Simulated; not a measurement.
The cell below belongs to a search over invented structures; it isn't taken from experiment.

Input and command of a plane-wave DFT calculation:

```yaml
crystal:
  lattice:
    - [4.5080188366, 0.0, 0.0]
    - [0.0, 4.5080188366, 0.0]
    - [0.0, 0.0, 7.8061622238]
  atoms:
    - { symbol: Cr, position: [0.0, 0.0, 0.0] }
    - { symbol: Si, position: [0.0, 0.0, 0.6702362593] }
    - { symbol: Si, position: [0.0, 0.5, 0.1620825395] }
    - { symbol: Si, position: [0.5, 0.0, 0.1620825395] }
    - { symbol: Si, position: [0.5, 0.5, 0.6662469945] }
    - { symbol: Si, position: [0.0, 0.0, 0.3297637407] }
    - { symbol: Si, position: [0.0, 0.5, 0.8379174605] }
    - { symbol: Si, position: [0.5, 0.0, 0.8379174605] }
    - { symbol: Si, position: [0.5, 0.5, 0.3337530055] }
    - { symbol: Mo, position: [0.0, 0.5, 0.5] }
    - { symbol: Mo, position: [0.5, 0.0, 0.5] }
    - { symbol: Mo, position: [0.5, 0.5, 0.0] }
basis:
  ecutwfc: 420
kpoints:
  mp_grid: { grid: [8, 8, 6] }
hamiltonian:
  xc: pbe
scf:
  occupations: { method: gaussian, width: 0.1 }
output:
  forces: true
  stress: true
  eigenvalues: true
relax:
  adjacent_minimum: "off"
  f_tol: 0.01
  max_steps: 80
  cell: { stress_tol: 0.05 }
```

```bash
dft run input.yaml --threads 1 --pin off --max-ram 2560MiB --backend cpu --events-out ev --progress --plain --runs-dir out
```

Processor: Intel(R) Xeon(R) Platinum 8488C (Sapphire Rapids), 1 thread, on a host shared with other jobs.

Task: How long does it run, and how much memory does it take?

Result: About 110 s, peak memory 0.76 GiB. It solves 56 bands at 60 k points (after reduction by symmetry) with about 3083 plane waves (on the last cell), in 26 SCF iterations over 4 ionic steps.
